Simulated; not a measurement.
Theory: DFT PBE, scalar-relativistic, plane waves, PAW. Settings: cutoff 420 eV, Γ-centred meshes spaced at most about 0.3 Å⁻¹, and about 0.25 Å⁻¹ or finer for metals (2π included), Gaussian smearing. Spin is collinear.

All energies are static (0 K, no zero-point motion).

Compare these two cells of TiCuC₄N₄, each relaxed at this level.

1. (parallel moments up to 0.6 μB)

```cif
data_structure
_symmetry_space_group_name_H-M 'P-43m'
_symmetry_Int_Tables_number 215
_cell_length_a 6.0146
_cell_length_b 6.0146
_cell_length_c 6.0146
_cell_angle_alpha 90.000
_cell_angle_beta 90.000
_cell_angle_gamma 90.000
_cell_volume 217.58
loop_
_atom_site_label
_atom_site_type_symbol
_atom_site_symmetry_multiplicity
_atom_site_Wyckoff_symbol
_atom_site_fract_x
_atom_site_fract_y
_atom_site_fract_z
_atom_site_occupancy
Ti1 Ti 1 a 0.00000 0.00000 0.00000 1
Cu1 Cu 1 b 0.50000 0.50000 0.50000 1
C1 C 4 e 0.20175 0.20175 0.20175 1
N1 N 4 e 0.31415 0.31415 0.31415 1
```

2. (parallel moments up to 0.6 μB)

```cif
data_structure
_symmetry_space_group_name_H-M 'P-43m'
_symmetry_Int_Tables_number 215
_cell_length_a 5.8656
_cell_length_b 5.8656
_cell_length_c 5.8656
_cell_angle_alpha 90.000
_cell_angle_beta 90.000
_cell_angle_gamma 90.000
_cell_volume 201.81
loop_
_atom_site_label
_atom_site_type_symbol
_atom_site_symmetry_multiplicity
_atom_site_Wyckoff_symbol
_atom_site_fract_x
_atom_site_fract_y
_atom_site_fract_z
_atom_site_occupancy
Ti1 Ti 1 b 0.50000 0.50000 0.50000 1
Cu1 Cu 1 a 0.00000 0.00000 0.00000 1
C1 C 4 e 0.18888 0.18888 0.18888 1
N1 N 4 e 0.30520 0.30520 0.30520 1
```

**Question.** Which placement of the atoms is lower in energy, and by how much?

**Answer.** Cell 2 is lower, by 187 meV/atom. The two share one framework of sites and differ in which element sits where. Cell 1 has space group P-43m (No. 215), 21.8 Å³/atom and no gap on its mesh; cell 2 has space group P-43m (No. 215), 20.2 Å³/atom and no gap. The shortest distance is 1.17 Å (C–N) in cell 1 and 1.18 Å (C–N) in cell 2. The denser one is the lower, and pressure would at first widen the difference. Even the lower one lies +0.17 eV/atom against the reference forms of the elements (uncorrected), so neither is stable at this level. In cell 1, around Ti lie 4 C at 2.10 Å; Cu is surrounded by 4 N at 1.94 Å; C has 1 N at 1.17 Å and 1 Ti at 2.10 Å; N has 1 C at 1.17 Å and 1 Cu at 1.94 Å. In cell 2, Ti has 4 N at 1.98 Å; around Cu lie 4 C at 1.92 Å; C is surrounded by 1 N at 1.18 Å and 1 Cu at 1.92 Å; N has 1 C at 1.18 Å and 1 Ti at 1.98 Å. Both come from invented guesses.

In such compounds of Cu and Ti a zero gap at this level may well be an artefact, since no Hubbard U is applied. Another magnetic order may lie lower. Cells relaxed within their symmetry can be saddle points.
